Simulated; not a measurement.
**Structure optimisation: iron, dhcp**

The calculation used DFT, PBE, plane waves (420 eV) with PAW, scalar-relativistic.

k-point mesh 14×14×4, Fermi-Dirac smearing 0.05 eV, starting moments 2.50 ×2, -2.50 ×2 μB. Cell and atoms relax.

Starting structure:

```yaml
crystal:
  lattice:
    - [2.5537576109, 0.0, 0.0]
    - [-1.2768788055, 2.2116189662, 0.0]
    - [0.0, 0.0, 8.3405723573]
  atoms:
    - { symbol: Fe, position: [0.0, 0.0, 0.0], spin: 2.5 }
    - { symbol: Fe, position: [0.0, 0.0, 0.5], spin: 2.5 }
    - { symbol: Fe, position: [0.3333333333, 0.6666666667, 0.25], spin: -2.5 }
    - { symbol: Fe, position: [0.6666666667, 0.3333333333, 0.75], spin: -2.5 }
hamiltonian:
  xc: pbe
  pseudopotentials:
    kind: paw
    paw:
      Fe: "pseudopotentials/Fe.paw"
basis:
  ecutwfc: 420
  fft_grid_basis: typed
kpoints:
  mp_grid: { grid: [14, 14, 4], shift: [0, 0, 0] }
magnetization:
  spin_polarized: true
scf:
  occupations: { method: fermi_dirac, width: 0.05 }
relax:
  max_steps: 60
  f_tol: 0.01
  cell: {}
```

Problem. The pressure at the start is -14.6 GPa. By how much does the volume change?

Solution. From 11.78 to 10.36 Å³ per atom, -12.0 %. The final cell has a = 2.452 Å, c = 7.965 Å (c/a = 3.249).

Problem. How much energy does the relaxation gain?

Solution. 78.8 meV per atom.

Path of the relaxation (the plane waves are chosen anew near the end, which can shift the energy a little):

```
step  E − E(final) (meV/atom)  V (Å³/atom)  P (GPa)  max force (eV/Å)
   0                    78.80       11.777   -14.59             0.000
   1                    29.71       11.186   -10.04             0.000
   2                    11.43        9.960    10.18             0.000
   3                    -0.76       10.390    -0.57             0.000
   4                    -0.83       10.362     0.00             0.000
   5                     0.00       10.362     0.04             0.000
   6                     0.00       10.364     0.00             0.000
   7                     0.00       10.364     0.00             0.000
```

Problem. Which magnetic state does it end in?

Solution. ferrimagnetic, largest moment 0.99 μB in the atomic sphere; moments -0.99 ×2, 0.33 ×2 μB.

Time and hardware: the PBE relaxation behind this (4 atoms in its input) needed 6 min (wall time) on one thread of Intel Xeon Platinum 8259CL (Skylake/Cascade Lake). Launch command: `dft run input.yaml --threads 1 --pin off --max-ram 3584MiB --backend cpu --events-out ev --progress --plain --runs-dir out`. The host was shared with other jobs. The program was a development build.
